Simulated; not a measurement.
All numbers below come from an electronic-structure code, DFT PBE, scalar-relativistic, plane waves, PAW. Settings: cutoff 420 eV, Γ-centred meshes spaced at most about 0.3 Å⁻¹, and about 0.25 Å⁻¹ or finer for metals (2π included), Gaussian smearing. No spin polarisation.

Temperature and zero-point effects are left out.

Two forms of CaMg₂O₃ were relaxed alike.

A.

```xyz
6
Lattice="2.9750 1.7176 3.3014 -2.9750 1.7176 3.3014 0.0000 -3.4352 3.3014" Properties=species:S:1:pos:R:3 pbc="T T T"
Ca    0.0000    0.0000    4.9521
Mg    0.0000    0.0000    2.3772
Mg    0.0000    0.0000    7.5269
O     0.0000    1.7176    3.3014
O     1.4875   -0.8588    3.3014
O    -1.4875   -0.8588    3.3014
```

B.

```xyz
6
Lattice="5.4005 0.0000 0.0000 -2.7003 4.6770 0.0000 0.0000 0.0000 2.8040" Properties=species:S:1:pos:R:3 pbc="T T T"
Ca    0.0000    0.0000    1.4020
Mg    0.0000    3.1180    1.4020
Mg    2.7003    1.5590    1.4020
O     1.3501    2.3385    0.0000
O     2.7003    0.0000    0.0000
O    -1.3501    2.3385    0.0000
```

Question: Which would you expect to be lower, and how large is the difference?

Answer: A is lower, by 37 meV/atom. A has space group R-3m (No. 166), 16.9 Å³/atom and a gap of 0.35 eV on its mesh; B has space group P6/mmm (No. 191), 11.8 Å³/atom and no gap. Counting O atoms around Ca and Mg (those within 1.25 times the shortest such distance or 1.15 times the sum of covalent radii; the shortest distance is added where it is long for a bond), A has Ca 6, Mg 3 and B has Ca 12 from 3.0 Å, Mg 6. The lower one is the more open, so pressure narrows the difference. Both come from invented guesses. The lowest form computed isn't among them: it has Ca and Mg ordered on rock salt sites, space group P-3m1 (No. 164), 11.1 Å³/atom and lies 0.66 eV/atom below the best shown.

Kohn–Sham gaps at this level usually fall short of measured ones. A magnetic state wasn't ruled out in cells without spin, among them P6/mmm. Cells relaxed within their symmetry can be saddle points. Some types were kept out of the candidates beforehand, so the set may lack a known form.
